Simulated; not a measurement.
Theory: DFT PBE, scalar-relativistic, plane waves, PAW, and for the lanthanide a 4f-in-core norm-conserving potential. Settings: cutoff 690 eV, Γ-centred meshes spaced at most about 0.3 Å⁻¹, and about 0.25 Å⁻¹ or finer for metals (2π included), Gaussian smearing. No spin polarisation.

All energies are static (0 K, no zero-point motion).

Two forms of Tb3CdP were relaxed alike.

A.

```cif
data_structure
_symmetry_space_group_name_H-M 'P-6m2'
_symmetry_Int_Tables_number 187
_cell_length_a 4.8043
_cell_length_b 4.8043
_cell_length_c 6.9707
_cell_angle_alpha 90.000
_cell_angle_beta 90.000
_cell_angle_gamma 120.000
_cell_volume 139.34
loop_
_atom_site_label
_atom_site_type_symbol
_atom_site_symmetry_multiplicity
_atom_site_Wyckoff_symbol
_atom_site_fract_x
_atom_site_fract_y
_atom_site_fract_z
_atom_site_occupancy
Tb1 Tb 2 i 0.66667 0.33333 0.77975 1
Tb2 Tb 1 d 0.33333 0.66667 0.50000 1
Cd1 Cd 1 b 0.00000 0.00000 0.50000 1
P1 P 1 c 0.33333 0.66667 0.00000 1
```

B.

```cif
data_structure
_symmetry_space_group_name_H-M 'Pm-3m'
_symmetry_Int_Tables_number 221
_cell_length_a 5.2928
_cell_length_b 5.2928
_cell_length_c 5.2928
_cell_angle_alpha 90.000
_cell_angle_beta 90.000
_cell_angle_gamma 90.000
_cell_volume 148.27
loop_
_atom_site_label
_atom_site_type_symbol
_atom_site_symmetry_multiplicity
_atom_site_Wyckoff_symbol
_atom_site_fract_x
_atom_site_fract_y
_atom_site_fract_z
_atom_site_occupancy
Tb1 Tb 3 d 0.50000 0.00000 0.00000 1
Cd1 Cd 1 b 0.50000 0.50000 0.50000 1
P1 P 1 a 0.00000 0.00000 0.00000 1
```

Task: Which would you expect to be lower, and how large is the difference?

Result: B is lower, by 0.30 eV/atom. A has space group P-6m2 (No. 187), 27.9 Å³/atom and no gap on its mesh; B has the antiperovskite type, space group Pm-3m (No. 221), 29.7 Å³/atom and no gap. Counting Cd or Tb atoms around P (for each partner element, those within 1.25 times its shortest distance or 1.15 times the sum of covalent radii, where it is the nearest in units of that sum or under 1.3), A has P 8 and B has P 6. The lower one is the more open, so pressure narrows the difference. In A, Tb on a site of symmetry 3m has 1 Tb at 3.07 Å, 3 P at 3.17 Å, 3 Cd at 3.39 Å, 3 Tb at 3.39 Å and 1 Tb at 3.90 Å; Cd has 3 Tb at 2.77 Å and 6 Tb at 3.39 Å; P is surrounded by 6 Tb at 3.17 Å and 2 Tb at 3.49 Å; 1 more site not described. In B, Tb has 2 P at 2.65 Å, 4 Cd at 3.74 Å and 8 Tb at 3.74 Å; Cd has 12 Tb at 3.74 Å; P has 6 Tb at 2.65 Å. Both come from invented guesses.

Cells relaxed within their symmetry can be saddle points.

The lanthanide is trivalent by construction, without f bands, f moments or other valences.
